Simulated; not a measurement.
Trial structures of Si7P: starts and ends

Method: DFT PBE, scalar-relativistic, plane waves, PAW. All cells share a 420 eV cutoff and Γ-centred k meshes spaced about 0.3 Å⁻¹ or finer (0.25 for metals, 2π included). No spin polarisation in the final relaxations.

Each guess was relaxed in cell and atoms at zero pressure, within the symmetry of its start. All energies are static (0 K, no zero-point motion). Coordination counts Si atoms around P (those within 1.25 times the shortest such distance or 1.15 times the sum of covalent radii).

| guess | made from | start group | V start (Å³/atom) | end group | V end (Å³/atom) | coordination at the end | gap on mesh (eV) | E over the lowest end (meV/atom) |
| --- | --- | --- | --- | --- | --- | --- | --- | --- |
| 1 | a cell proposed by chemical analogy | P-3m1 | 20.2 | P-3m1 | 21.3 | P 3 | 0.63 | 0 |
| 2 | a cell proposed by chemical analogy | P-6m2 | 20.0 | P-6m2 | 20.4 | P 3 | 0 | 52 |
| 3 | a cell proposed by chemical analogy | P-43m | 19.9 | ? | ? | ? | ? | ? |
| 4 | a cell proposed by chemical analogy | R-3m | 20.0 | R-3m | 20.3 | P 3 | 0 | 34 |

Guess 3 as it starts:

```
Si P
1.0
     5.42000    0.00000    0.00000
     0.00000    5.42000    0.00000
     0.00000    0.00000    5.42000
Si P
7 1
Direct
  0.00000 0.50000 0.50000
  0.75000 0.75000 0.25000
  0.50000 0.00000 0.50000
  0.75000 0.25000 0.75000
  0.50000 0.50000 0.00000
  0.25000 0.75000 0.75000
  0.25000 0.25000 0.25000
  0.00000 0.00000 0.00000
```

Q: Fill in the missing row: what does this guess relax into, and where does it rank?

A: It ends in Si and P ordered on diamond sites, space group P-43m (No. 215), with a = 5.429 Å, 20.0 Å³/atom and no gap. It lies 41 meV/atom over the lowest end, within the noise of guess 4 and below guess 2. Counting Si atoms around P, this end has P 4 and the lowest (guess 1) has P 3. This end holds Si–Si bonds in all directions (shortest 2.35 Å); the lowest (guess 1) holds Si–Si nets (shortest 2.34 Å).

```xyz
8
Lattice="5.4295 0.0000 0.0000 0.0000 5.4295 0.0000 0.0000 0.0000 5.4295" Properties=species:S:1:pos:R:3 pbc="T T T"
Si    0.0000    2.7147    2.7147
Si    4.0652    4.0652    1.3642
Si    2.7147    0.0000    2.7147
Si    4.0652    1.3642    4.0652
Si    2.7147    2.7147    0.0000
Si    1.3642    4.0652    4.0652
Si    1.3642    1.3642    1.3642
P     0.0000    0.0000    0.0000
```

The zero of energy is the elements' standard structures at the same level; no fitted shifts are applied. The references include black phosphorus.

Q: Is the lowest end bound against the elements?

A: Too close to call: its formation energy is −0.002 eV/atom. The formation energy is too near zero to say whether this cell lies below the elements.

The k mesh leaves some 4 meV/atom of noise in the energy of each metallic cell. Weakly bound directions are ill-defined at this level, which has no dispersion term (P-3m1), and this can change margins and order among such cells. Kohn–Sham gaps at this level usually fall short of measured ones. A magnetic state wasn't ruled out in cells without spin, among them P-43m. The reference form of P is held partly by dispersion forces, which this level lacks. With atoms moved at random, P-3m1 and P-43m came back. Without a clear test, and held by symmetry: R-3m and P-6m2. A lower structure may well exist outside this small set. Some types were kept out of the candidates beforehand, so the set may lack a known form.

Timing: 8 of the runs behind this (PBE cell relaxation; inputs of 8 to 16 atoms) needed 3.9 s to 3.3 min of wall time each (median 34 s), on one thread of Intel Xeon Platinum 8488C (Sapphire Rapids). Launch command: `dft run input.yaml --threads 1 --pin off --max-ram 2560MiB --backend cpu --events-out ev --progress --plain --runs-dir out`. The hosts were shared, so the times are rough. The program was a development build.
